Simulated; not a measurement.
The calculation used an electronic-structure code, DFT PBE, scalar-relativistic, plane waves, PAW. All cells share a 420 eV cutoff and Γ-centred k meshes spaced at most about 0.3 Å⁻¹ (about 0.25 or finer for metals, 2π included). No spin polarisation.

These are static total energies at zero pressure.

Two relaxed structures of Rb2As:

A.

```
CELL_PARAMETERS angstrom
5.00302 0.00000 0.00000
0.00000 5.00302 0.00000
0.00000 0.00000 6.78389
ATOMIC_POSITIONS crystal
Rb 0.00000 0.00000 0.00000
Rb 0.50000 0.50000 0.50000
As 0.00000 0.00000 0.50000
```

B.

```
CELL_PARAMETERS angstrom
5.79756 0.00000 0.00000
-2.89878 5.02083 0.00000
0.00000 0.00000 3.54316
ATOMIC_POSITIONS crystal
Rb 0.33333 0.66667 0.50000
Rb 0.66667 0.33333 0.50000
As 0.00000 0.00000 0.00000
```

Question: Which is lower in energy, and by how much?

Answer: B is lower, by 120 meV/atom. A has space group P4/mmm (No. 123), 56.6 Å³/atom and no gap on its mesh; B has space group P6/mmm (No. 191), 34.4 Å³/atom and no gap. Counting As atoms around Rb (those within 1.25 times the shortest such distance or 1.15 times the sum of covalent radii; a slash parts the counts of unlike sites), A has Rb 2/4 and B has Rb 6. The denser one is the lower, and pressure would at first widen the difference. Both come from invented guesses.

In P4/mmm, P6/mmm an odd number of electrons in the primitive cell allows no gap without spin; a larger cell or a magnetic state could open one. Cells relaxed within their symmetry can be saddle points.
